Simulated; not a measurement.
# WS3: a trial structure relaxed

Aim: relax a trial structure of WS3 and see where it ends.

Computed with an electronic-structure code (DFT PBE, scalar-relativistic, plane waves, PAW, unless a step's input says otherwise).

**1. The starting structure**

It takes space group P4/mmm (No. 123, tetragonal). Conventional cell: a = 4.027 Å, b = 4.027 Å, c = 18.000 Å, α = 90.00°, β = 90.00°, γ = 90.00°. Around W (site symmetry 4/mmm) lie 2 S at 1.51 Å. S (site symmetry 4mm) is surrounded by 1 W at 1.51 Å. S (site symmetry 4/mmm) has 4 W at 2.85 Å as nearest neighbours.

Coordinates:

```cif
data_structure
_symmetry_space_group_name_H-M 'P4/mmm'
_symmetry_Int_Tables_number 123
_cell_length_a 4.0272
_cell_length_b 4.0272
_cell_length_c 18.0000
_cell_angle_alpha 90.000
_cell_angle_beta 90.000
_cell_angle_gamma 90.000
_cell_volume 291.93
loop_
_atom_site_label
_atom_site_type_symbol
_atom_site_symmetry_multiplicity
_atom_site_Wyckoff_symbol
_atom_site_fract_x
_atom_site_fract_y
_atom_site_fract_z
_atom_site_occupancy
W1 W 1 b 0.00000 0.00000 0.50000 1
S1 S 2 g 0.00000 0.00000 0.58396 1
S2 S 1 d 0.50000 0.50000 0.50000 1
```

Recipe of the guess: random sheet by layer group and Wyckoff sites. Its size is a rough estimate.

Only a and b are periodic; c spans vacuum, so the box's volume, pressure and space group aren't properties of the sheet.

**2. The guess as it stands, on a coarse mesh**

input.yaml

```yaml
crystal:
  lattice:
    - [4.027185, 0.0, 0.0]
    - [0.0, 4.027185, 0.0]
    - [0.0, 0.0, 18.0]
  atoms:
    - { symbol: W, position: [0.0, 0.0, 0.5] }
    - { symbol: S, position: [0.0, 0.0, 0.58395772] }
    - { symbol: S, position: [0.0, 0.0, 0.41604228] }
    - { symbol: S, position: [0.5, 0.5, 0.5] }
  periodic: [true, true, false]
basis:
  ecutwfc: 420
kpoints:
  mp_grid: { grid: [4, 4, 1] }
hamiltonian:
  xc: pbe
scf:
  occupations: { method: gaussian, width: 0.1 }
  lower_state_search: "off"
output:
  forces: true
  stress: true
  eigenvalues: true
```

Started as:

```
$ dft run input.yaml --threads 1 --pin off --max-ram 2048MiB --backend cpu --events-out ev --progress --plain --runs-dir out
```

What it wrote (excerpt; [...] marks lines left out):

```text
[...]
SCF converged after 9 iterations
Free energy (F): -13060.371261 eV
[...]
E sigma→0 (E₀):  -13060.358311 eV
Entropy (-TS):   -0.025899 eV (-6.475 meV/atom)
Fermi energy:    -3.485925 eV
[...]
--- Forces (eV/Å), atoms counted from 1 ---
  atom   1  W      0.00000000    -0.00000000     0.00000000
  atom   2  S      0.00000000     0.00000000    61.93083818
  atom   3  S      0.00000000     0.00000000   -61.93083818
  atom   4  S      0.00000000     0.00000000     0.00000000
[...]
--- 2D stress c σ (N/m, compression-positive) ---
       -3.213154       0.000000       0.000000
        0.000000      -3.213154       0.000000
        0.000000       0.000000       0.000000
  P = ½ c Tr σ = -3.2132 N/m
--- Band table (eV; the first three rows and the last of 6) ---
  k-point 0: bands = ["-78.8321", "-48.1001", "-42.1649", "-42.1649", "-19.5316", "-15.9714", "-15.3480", "-12.1844", "-12.1844", "-10.0751", "-7.2375", "-7.2375", "-5.5091", "-5.4233", "-4.6057", "-4.6057", "-4.2686", "-4.0413", "-2.2026", "-0.3919"]
[...]
```

Run time: 3.3 s. Hardware: 1 thread of Intel Xeon 6975P-C (Granite Rapids), shared host; peak memory 0.54 GiB.

Read-out: largest force 61.93 eV/Å, gap on this mesh none (metal). A guess like this is first relaxed loosely on the coarse mesh.

**3. Coarse relaxation**

input.yaml: that of step 2 with these lines changed.

```diff
@@ -24 +24,6 @@
   eigenvalues: true
+relax:
+  adjacent_minimum: "off"
+  f_tol: 0.04
+  max_steps: 70
+  cell: { stress_2d_tol: 0.16 }
```

Started as:

```
$ dft run input.yaml --threads 1 --pin off --max-ram 2048MiB --backend cpu --events-out ev --progress --plain --runs-dir out
```

What it wrote:

```text
Warning: crystal.periodic: the lattice vector that does not repeat stood 0.000° off the slab's normal, 18.000 Å along it as the deck builds it. The run solves the slab on a vector along the normal, 29.845 Å long, with every atom where it was (on the deck's vector they left 14.98 Å outside them, and the widest stretch free of ions among them is 1.51 Å). A fractional position that the run reports is one of the run's cell, which starts as this one, and not of the deck's: it goes into a deck with that cell's vectors. The slab on that cell runs as it stands in a deck that lists each atom with its symbol and moment, types crystal.periodic and leaves out crystal.checkpoint, crystal.saddle_side, crystal.structure_sha256, crystal.space_group, crystal.setting, crystal.reduce_to_primitive, crystal.supercell, crystal.defects and each atom's wyckoff. Where those keys changed the vectors of the plane, lay the indices of each lattice_plane and lattice_line anew on these rows. Along the normal they count this vector already. An outside_sphere can name other atoms there (type this run's as sites). In the order of the run's atom list the slab is: crystal.lattice: [[4.027185, 0.0, 0.0], [0.0, 4.027185, 0.0], [0.0, 0.0, 29.84495584]]; position: [0.0, 0.0, 0.3015584961240807]; position: [0.0, 0.0, 0.35219482368649396]; position: [0.0, 0.0, 0.2509221685616674]; position: [0.5, 0.5, 0.3015584961240807];
Warning: RAYON_NUM_THREADS=1 ignored (pool sized by the plan → 1); use --threads N
crystal.periodic: the lattice vector that does not repeat stood 0.000° off the slab's normal, 18.000 Å along it as the deck builds it. The run solves the slab on a vector along the normal, 29.845 Å long, with every atom where it was (on the deck's vector they left 14.98 Å outside them, and the widest stretch free of ions among them is 1.51 Å). A fractional position that the run reports is one of the run's cell, which starts as this one, and not of the deck's: it goes into a deck with that cell's vectors. The slab on that cell runs as it stands in a deck that lists each atom with its symbol and moment, types crystal.periodic and leaves out crystal.checkpoint, crystal.saddle_side, crystal.structure_sha256, crystal.space_group, crystal.setting, crystal.reduce_to_primitive, crystal.supercell, crystal.defects and each atom's wyckoff. Where those keys changed the vectors of the plane, lay the indices of each lattice_plane and lattice_line anew on these rows. Along the normal they count this vector already. An outside_sphere can name other atoms there (type this run's as sites). In the order of the run's atom list the slab is: crystal.lattice: [[4.027185, 0.0, 0.0], [0.0, 4.027185, 0.0], [0.0, 0.0, 29.84495584]]; position: [0.0, 0.0, 0.3015584961240807]; position: [0.0, 0.0, 0.35219482368649396]; position: [0.0, 0.0, 0.2509221685616674]; position: [0.5, 0.5, 0.3015584961240807];
Engine: dft, x86_64-unknown-linux-gnu
Pseudopotentials: kind: paw
Pseudopotential: W, paw, valence charge 14, recommended cutoff 420 eV (normal), W.paw
Pseudopotential: S, paw, valence charge 6, recommended cutoff 420 eV (normal), S.paw
Functional definition: PBE
  parameter kappa = 0.804
  parameter beta = 0.06672455060314922
  exchange = pbe_x(kappa = kappa, mu = beta*pi^2/3)
  correlation = pbe_c(beta = beta)
Crystal: 4 atoms, lattice volume = 484.032 Å³
Basis set: ecut = 420 eV, 9515 PW (Γ), exchange–correlation on 54×54×400 points (8 copies of the dense FFT grid, shifted against one another)
Bands: 20, of which v1, the nominal top of the filled ones, is band 16 counted from 1 (15 counted from 0)
Symmetry: 16 space group operations
Space group: P4/mmm (ITA 123), of the structure as read, at distance tolerance 7.9e-5 Å
k-points: 6 of 16
Non-local potential: W, projectors of the file, l = 0: 3, l = 1: 2, l = 2: 2, l = 3: 1
Non-local potential: S, projectors of the file, l = 0: 2, l = 1: 2, l = 2: 2
PAW form: soft (Blöchl's): semilocal exchange-correlation on the pseudo side does not see the compensation charge
PAW one-centre angular grid: W, 590 points (default); XC on 64 Gauss nodes
PAW one-centre angular grid: S, 110 points (default); XC on 64 Gauss nodes
Initial density: superposition of atomic densities (neutral atoms: chi_scale 0, normalization atom), corrected by the library's trained network
Initial wavefunctions: pseudopotential atomic-orbital guess
Functional: x = pbe(κ = 0.804, μ = 0.2195149727645171), c = pbe(β = 0.06672455060314922)
SCF iter   1: F=—  HF=-13060.704870 eV  |F-HF|=—  |Δ(HF+E_count)|=         —  Δρ=1.79e-2  dr2=1.48e0  ethr=1.77e-3  ⟨swp⟩=9.8  Hψ=976  notcnv=0
preconditioner: auto → LDOS  [metal: Δε(μ)=0.143 eV  Ē_g=7.611 eV  σ=0.100 eV  W_gap=0.49  n_scr=44 (ndim 8)  ℏωp=7.9 eV  f_vac=0.736  D(μ)=3.35/eV (n_scr^D=10)  β→1.0]
SCF iter   2: F=—  HF=-13060.643639 eV  |F-HF|=—  |Δ(HF+E_count)|=   6.12e-2  Δρ=1.06e-2  dr2=1.01e0  ethr=1.77e-3  ⟨swp⟩=3.8  Hψ=334  notcnv=0
SCF iter   3: F=—  HF=-13060.373839 eV  |F-HF|=—  |Δ(HF+E_count)|=   2.70e-1  Δρ=1.68e-3  dr2=1.30e-2  ethr=1.77e-3  ⟨swp⟩=3.3  Hψ=277  notcnv=0
SCF iter   4: F=—  HF=-13060.372389 eV  |F-HF|=—  |Δ(HF+E_count)|=   1.45e-3  Δρ=8.58e-4  dr2=8.22e-3  ethr=4.07e-5  ⟨swp⟩=3.2  Hψ=300  notcnv=0
SCF iter   5: F=—  HF=-13060.371026 eV  |F-HF|=—  |Δ(HF+E_count)|=   1.36e-3  Δρ=4.85e-4  dr2=1.94e-3  ethr=2.57e-5  ⟨swp⟩=2.2  Hψ=156  notcnv=0
SCF iter   6: F=—  HF=-13060.371104 eV  |F-HF|=—  |Δ(HF+E_count)|=   7.79e-5  Δρ=2.28e-4  dr2=4.23e-4  ethr=6.05e-6  ⟨swp⟩=3.2  Hψ=201  notcnv=0
SCF iter   7: F=—  HF=-13060.371113 eV  |F-HF|=—  |Δ(HF+E_count)|=   9.31e-6  Δρ=1.05e-4  dr2=7.12e-5  ethr=1.32e-6  ⟨swp⟩=2.8  Hψ=212  notcnv=0
SCF iter   8: F=—  HF=-13060.371260 eV  |F-HF|=—  |Δ(HF+E_count)|=   1.47e-4  Δρ=1.93e-5  dr2=3.08e-6  ethr=2.22e-7  ⟨swp⟩=2.7  Hψ=213  notcnv=0
SCF iter   9: F=-13060.371261 eV  HF=-13060.371260 eV  |F-HF|=8.70e-8  |Δ(HF+E_count)|=   2.10e-7  Δρ=2.39e-6  dr2=1.69e-8  ethr=3.13e-10  ⟨swp⟩=10.5  Hψ=936  notcnv=0
SCF 1 converged in 9 iterations: F = -13060.371261 eV  dr2 = 1.69e-8
relax step   1: F+E_penalty+E_count = -13060.37126052 eV  Δ(F+E_penalty+E_count) = +0.000e0 eV  max|allowed force component| = 6.193e1 eV/Å  Δτ_max = 0.0000 Å  P = -3.213 N/m  Ω = 484.032 Å³  fix = [c, alpha, beta]  reactions: c +0.000 N/m  (9 SCF iters, dr2 threshold 1.00e-7 eV, accepted)
Crystal: 4 atoms, lattice volume = 483.765 Å³
Basis set: ecut = 420 eV, 9507 PW (Γ), exchange–correlation on 54×54×400 points (8 copies of the dense FFT grid, shifted against one another)
Initial density: handed on by an earlier stage of this run
Initial wavefunctions: those handed on with the density
SCF iter   1: F=—  HF=-13078.874852 eV  |F-HF|=—  |Δ(HF+E_count)|=         —  Δρ=3.52e-2  dr2=1.66e1  ethr=3.10e-3  ⟨swp⟩=8.3  Hψ=766  notcnv=0
preconditioner: auto → LDOS  [insulator: Δε(μ)=0.299 eV  Ē_g=8.036 eV  σ=0.100 eV  W_gap=0.78  n_scr=44 (ndim 8)  ℏωp=8.3 eV  f_vac=0.772  D(μ)=2.83/eV (n_scr^D=8)  ε∞_Penn≈2.1  β→1.0]
SCF iter   2: F=—  HF=-13085.298433 eV  |F-HF|=—  |Δ(HF+E_count)|=    6.42e0  Δρ=7.09e-2  dr2=4.90e1  ethr=3.10e-3  ⟨swp⟩=4.8  Hψ=482  notcnv=0  recentre
SCF iter   3: F=—  HF=-13077.013143 eV  |F-HF|=—  |Δ(HF+E_count)|=    8.29e0  Δρ=1.29e-2  dr2=2.11e0  ethr=3.10e-3  ⟨swp⟩=4.7  Hψ=403  notcnv=0
SCF iter   4: F=—  HF=-13076.851365 eV  |F-HF|=—  |Δ(HF+E_count)|=   1.62e-1  Δρ=5.52e-3  dr2=1.73e-1  ethr=3.10e-3  ⟨swp⟩=2.2  Hψ=234  notcnv=0
SCF iter   5: F=—  HF=-13076.840969 eV  |F-HF|=—  |Δ(HF+E_count)|=   1.04e-2  Δρ=2.32e-3  dr2=1.19e-2  ethr=5.40e-4  ⟨swp⟩=2.0  Hψ=189  notcnv=0
SCF iter   6: F=—  HF=-13076.844290 eV  |F-HF|=—  |Δ(HF+E_count)|=   3.32e-3  Δρ=9.75e-4  dr2=3.72e-3  ethr=3.72e-5  ⟨swp⟩=3.2  Hψ=252  notcnv=0
SCF iter   7: F=—  HF=-13076.843690 eV  |F-HF|=—  |Δ(HF+E_count)|=   5.99e-4  Δρ=6.67e-4  dr2=1.87e-3  ethr=1.16e-5  ⟨swp⟩=2.5  Hψ=185  notcnv=0
SCF iter   8: F=—  HF=-13076.843579 eV  |F-HF|=—  |Δ(HF+E_count)|=   1.11e-4  Δρ=1.96e-4  dr2=2.55e-4  ethr=5.85e-6  ⟨swp⟩=1.7  Hψ=131  notcnv=0
SCF iter   9: F=—  HF=-13076.843669 eV  |F-HF|=—  |Δ(HF+E_count)|=   9.04e-5  Δρ=1.47e-4  dr2=7.00e-5  ethr=7.98e-7  ⟨swp⟩=2.5  Hψ=223  notcnv=0
SCF iter  10: F=—  HF=-13076.843669 eV  |F-HF|=—  |Δ(HF+E_count)|=   4.12e-7  Δρ=4.17e-5  dr2=4.10e-6  ethr=2.19e-7  ⟨swp⟩=1.7  Hψ=158  notcnv=0
SCF iter  11: F=—  HF=-13076.843669 eV  |F-HF|=—  |Δ(HF+E_count)|=   3.03e-7  Δρ=9.56e-6  dr2=4.27e-7  ethr=1.28e-8  ⟨swp⟩=2.8  Hψ=231  notcnv=0
SCF iter  12: F=-13076.843669 eV  HF=-13076.843669 eV  |F-HF|=1.45e-7  |Δ(HF+E_count)|=   1.63e-7  Δρ=1.81e-6  dr2=1.73e-8  ethr=1.25e-9  ⟨swp⟩=8.3  Hψ=692  notcnv=0
SCF 2 converged in 12 iterations: F = -13076.843669 eV  dr2 = 1.73e-8
relax step   2: F+E_penalty+E_count = -13076.84366912 eV  Δ(F+E_penalty+E_count) = -1.647e1 eV  max|allowed force component| = 2.914e1 eV/Å  Δτ_max = 0.1951 Å  P = -4.639 N/m  Ω = 483.765 Å³  energy of the carried Pulay correction = +1.209e-5 eV  fix = [c, alpha, beta]  reactions: c +0.000 N/m  (12 SCF iters, dr2 threshold 4.00e-7 eV, accepted)
Crystal: 4 atoms, lattice volume = 440.903 Å³
Basis set: ecut = 420 eV, 8675 PW (Γ), exchange–correlation on 54×54×400 points (8 copies of the dense FFT grid, shifted against one another)
SCF iter   1: F=—  HF=-13086.053360 eV  |F-HF|=—  |Δ(HF+E_count)|=         —  Δρ=2.47e-2  dr2=8.71e0  ethr=3.10e-3  ⟨swp⟩=10.0  Hψ=808  notcnv=0
preconditioner: auto → LDOS  [metal: Δε(μ)=0.074 eV  Ē_g=7.606 eV  σ=0.100 eV  W_gap=0.38  n_scr=44 (ndim 8)  ℏωp=8.7 eV  f_vac=0.757  D(μ)=5.59/eV (n_scr^D=14)  β→1.0]
SCF iter   2: F=—  HF=-13085.183722 eV  |F-HF|=—  |Δ(HF+E_count)|=   8.70e-1  Δρ=1.49e-2  dr2=1.00e0  ethr=3.10e-3  ⟨swp⟩=3.5  Hψ=316  notcnv=0
SCF iter   3: F=—  HF=-13085.007317 eV  |F-HF|=—  |Δ(HF+E_count)|=   1.76e-1  Δρ=7.08e-3  dr2=3.91e-1  ethr=3.10e-3  ⟨swp⟩=3.3  Hψ=274  notcnv=0
SCF iter   4: F=—  HF=-13084.988977 eV  |F-HF|=—  |Δ(HF+E_count)|=   1.83e-2  Δρ=4.16e-3  dr2=1.60e-1  ethr=1.22e-3  ⟨swp⟩=2.7  Hψ=227  notcnv=0
SCF iter   5: F=—  HF=-13084.971342 eV  |F-HF|=—  |Δ(HF+E_count)|=   1.76e-2  Δρ=1.93e-3  dr2=3.79e-2  ethr=4.99e-4  ⟨swp⟩=1.5  Hψ=153  notcnv=0
SCF iter   6: F=—  HF=-13084.966435 eV  |F-HF|=—  |Δ(HF+E_count)|=   4.91e-3  Δρ=5.94e-4  dr2=1.74e-3  ethr=1.18e-4  ⟨swp⟩=2.3  Hψ=204  notcnv=0
SCF iter   7: F=—  HF=-13084.968037 eV  |F-HF|=—  |Δ(HF+E_count)|=   1.60e-3  Δρ=1.81e-4  dr2=1.38e-4  ethr=5.43e-6  ⟨swp⟩=3.5  Hψ=289  notcnv=0
SCF iter   8: F=—  HF=-13084.968286 eV  |F-HF|=—  |Δ(HF+E_count)|=   2.49e-4  Δρ=6.44e-5  dr2=2.81e-5  ethr=4.30e-7  ⟨swp⟩=3.3  Hψ=264  notcnv=0
SCF iter   9: F=—  HF=-13084.968306 eV  |F-HF|=—  |Δ(HF+E_count)|=   2.02e-5  Δρ=1.46e-5  dr2=2.06e-6  ethr=8.77e-8  ⟨swp⟩=3.0  Hψ=232  notcnv=0
SCF iter  10: F=-13084.968307 eV  HF=-13084.968307 eV  |F-HF|=7.84e-8  |Δ(HF+E_count)|=   6.97e-7  Δρ=3.74e-6  dr2=9.11e-8  ethr=1.25e-9  ⟨swp⟩=11.5  Hψ=786  notcnv=0
SCF 3 converged in 10 iterations: F = -13084.968307 eV  dr2 = 9.11e-8
relax step   3: F+E_penalty+E_count = -13084.96830683 eV  Δ(F+E_penalty+E_count) = -8.125e0 eV  max|allowed force component| = 1.495e1 eV/Å  Δτ_max = 0.1753 Å  P = -4.950 N/m  Ω = 440.903 Å³  energy of the carried Pulay correction = +2.044e-3 eV  fix = [c, alpha, beta]  reactions: c +0.000 N/m  (10 SCF iters, dr2 threshold 4.00e-7 eV, accepted)
[... 13 lines left out ...]
relax step   4: F+E_penalty+E_count = -13088.84071355 eV  Δ(F+E_penalty+E_count) = -3.872e0 eV  max|allowed force component| = 5.206e0 eV/Å  Δτ_max = 0.1819 Å  P = -3.160 N/m  Ω = 397.463 Å³  energy of the carried Pulay correction = +4.306e-3 eV  fix = [c, alpha, beta]  reactions: c +0.000 N/m  (9 SCF iters, dr2 threshold 4.00e-7 eV, accepted)
Crystal: 4 atoms, lattice volume = 368.683 Å³
Basis set: ecut = 420 eV, 7191 PW (Γ), exchange–correlation on 54×54×400 points (8 copies of the dense FFT grid, shifted against one another)
iter 1 solved again at ethr=5.43e-4 eV; its pass at ethr=3.10e-3 eV (dr2=1.74e-1 eV) is discarded
SCF iter   1: F=—  HF=-13089.751443 eV  |F-HF|=—  |Δ(HF+E_count)|=         —  Δρ=4.85e-3  dr2=1.76e-1  ethr=5.43e-4  ⟨swp⟩=1.7  Hψ=1132  notcnv=0
preconditioner: auto → LDOS  [insulator: Δε(μ)=0.136 eV  Ē_g=6.945 eV  σ=0.100 eV  W_gap=0.56  n_scr=28 (ndim 8)  ℏωp=9.5 eV  f_vac=0.733  D(μ)=4.94/eV (n_scr^D=14)  ε∞_Penn≈2.9  β→1.0]
SCF iter   2: F=—  HF=-13089.730344 eV  |F-HF|=—  |Δ(HF+E_count)|=   2.11e-2  Δρ=3.93e-3  dr2=1.74e-1  ethr=5.43e-4  ⟨swp⟩=3.3  Hψ=269  notcnv=0
SCF iter   3: F=—  HF=-13089.718141 eV  |F-HF|=—  |Δ(HF+E_count)|=   1.22e-2  Δρ=6.24e-4  dr2=2.18e-3  ethr=5.43e-4  ⟨swp⟩=2.2  Hψ=231  notcnv=0
SCF iter   4: F=—  HF=-13089.718428 eV  |F-HF|=—  |Δ(HF+E_count)|=   2.87e-4  Δρ=3.87e-4  dr2=1.34e-3  ethr=6.80e-6  ⟨swp⟩=3.8  Hψ=303  notcnv=0
SCF iter   5: F=—  HF=-13089.718285 eV  |F-HF|=—  |Δ(HF+E_count)|=   1.44e-4  Δρ=2.42e-4  dr2=7.13e-4  ethr=4.19e-6  ⟨swp⟩=2.5  Hψ=188  notcnv=0
SCF iter   6: F=—  HF=-13089.718202 eV  |F-HF|=—  |Δ(HF+E_count)|=   8.30e-5  Δρ=8.20e-5  dr2=9.67e-5  ethr=2.23e-6  ⟨swp⟩=2.7  Hψ=179  notcnv=0
SCF iter   7: F=—  HF=-13089.718243 eV  |F-HF|=—  |Δ(HF+E_count)|=   4.15e-5  Δρ=2.11e-5  dr2=3.61e-6  ethr=3.02e-7  ⟨swp⟩=2.8  Hψ=204  notcnv=0
SCF iter   8: F=—  HF=-13089.718245 eV  |F-HF|=—  |Δ(HF+E_count)|=   1.69e-6  Δρ=7.46e-6  dr2=5.13e-7  ethr=1.13e-8  ⟨swp⟩=3.7  Hψ=301  notcnv=0
SCF iter   9: F=-13089.718245 eV  HF=-13089.718245 eV  |F-HF|=1.52e-8  |Δ(HF+E_count)|=   7.14e-8  Δρ=1.84e-6  dr2=1.54e-8  ethr=1.25e-9  ⟨swp⟩=10.7  Hψ=694  notcnv=0
SCF 5 converged in 9 iterations: F = -13089.718245 eV  dr2 = 1.54e-8
relax step   5: F+E_penalty+E_count = -13089.71824479 eV  Δ(F+E_penalty+E_count) = -8.775e-1 eV  max|allowed force component| = 2.163e0 eV/Å  Δτ_max = 0.1051 Å  P = -0.970 N/m  Ω = 368.683 Å³  energy of the carried Pulay correction = +5.932e-3 eV  fix = [c, alpha, beta]  reactions: c +0.000 N/m  (9 SCF iters, dr2 threshold 4.00e-7 eV, accepted)
Step failed. What follows is not a result of the run: it is the report of the last solve that finished, which converged after 9 SCF iterations.
Free energy (F): -13089.718245 eV
Harris-Foulkes:  -13089.718245 eV  (|F-HF|=1.52e-8)
Internal energy: -13089.693563 eV  (E = F + TS)
E sigma→0 (E₀):  -13089.705904 eV
Entropy (-TS):   -0.024682 eV (-6.171 meV/atom)
Fermi energy:    -6.347706 eV
--- Per-component energies (eV) ---
  E_band       = -717.907007
  E_kinetic    = 770.077337
  E_local      = -45284.951899  (includes V_loc(G=0)·N_el)
  E_nonlocal   = 85.825721
  E_hartree    = 22174.301611
  E_xc         = -555.743865
  E_vxc        = -497.547812  (∫ρ·V_xc dr)
  E_paw        = -10363.334134  (= ΣΔE_a)
  E_vpaw       = -139.897693  (= ΣTr[D̂ρ^β])
  E_aug_tail   = -0.000036  (compensation charges beyond the density's cutoff)
  E_ewald      = 20084.131702
  E_smearing   = -0.024682  (= −TS)
  E_closure    = -0.000000  (closes the sum)
  Σ components = -13089.718245   (vs F -13089.718245, Δ=0.00e0)
--- Forces (eV/Å), atoms counted from 1 ---
  atom   1  W      0.00000000     0.00000000     0.00000000
  atom   2  S      0.00000000     0.00000000     2.16327209
  atom   3  S      0.00000000     0.00000000    -2.16327209
  atom   4  S     -0.00000000    -0.00000000     0.00000000
  max |Σ_I F_I| component: 6.31e-30 eV/Å
--- 2D stress c σ (N/m, compression-positive) ---
       -0.998144      -0.000000       0.000000
       -0.000000      -0.998144       0.000000
        0.000000       0.000000       0.000000
  P = ½ c Tr σ = -0.9981 N/m
--- Band table (eV; the first three rows and the last of 6) ---
  k-point 0: bands = ["-81.3442", "-45.6725", "-45.6725", "-45.4609", "-21.2263", "-18.5795", "-18.0520", "-10.4299", "-9.8204", "-9.7252", "-9.4051", "-9.4051", "-8.7107", "-8.7107", "-7.7532", "-6.8400", "-6.1653", "-6.1653", "-4.4076", "-3.9091"]
  k-point 1: bands = ["-81.3432", "-45.7138", "-45.6680", "-45.4577", "-20.6182", "-18.5044", "-17.8238", "-12.2922", "-11.2387", "-10.9816", "-10.2902", "-8.5563", "-8.1578", "-7.8944", "-7.6170", "-6.4553", "-6.3582", "-4.6961", "-4.1317", "-3.8044"]
  k-point 2: bands = ["-81.3423", "-45.7546", "-45.6635", "-45.4545", "-19.6976", "-18.6266", "-17.5574", "-13.8825", "-12.1088", "-11.8857", "-10.1274", "-8.7666", "-8.3904", "-7.5334", "-6.7800", "-6.2490", "-5.9390", "-4.6051", "-3.6946", "-1.3804"]
  k-point 5: bands = ["-81.3404", "-45.7400", "-45.7400", "-45.4485", "-20.1079", "-18.2105", "-17.1437", "-11.7159", "-11.7159", "-10.3710", "-10.3710", "-9.8730", "-8.6495", "-7.7205", "-7.7205", "-7.0312", "-5.9390", "-5.3733", "-5.2366", "-5.2366"]
  the weakly bound empty levels are not read free of the cell's end (walk_step)
End of that report.
Error: this geometry's ions and any external_charges that add to its thickness leave 10.26 Å inside the cut of a slab, less than keeps its energies, forces and levels apart from the length of the vector that does not repeat. The run stands on 29.8 Å: of a walk, start a new run from the last geometry that it wrote, on the cell written with it and without its state (checkpoint.read): that run sets the vector longer where half of it is under 11.4 Å longer than that thickness; else type it 33.2 Å high, and each fraction along it times the written length over the new; of a band, list its images (neb.initial_path)
```

Run time: 19 s. Hardware: 1 thread of Intel Xeon 6975P-C (Granite Rapids), shared host; peak memory 0.56 GiB.

The run ended with an error.

(Part 1 of 2 ends here.)
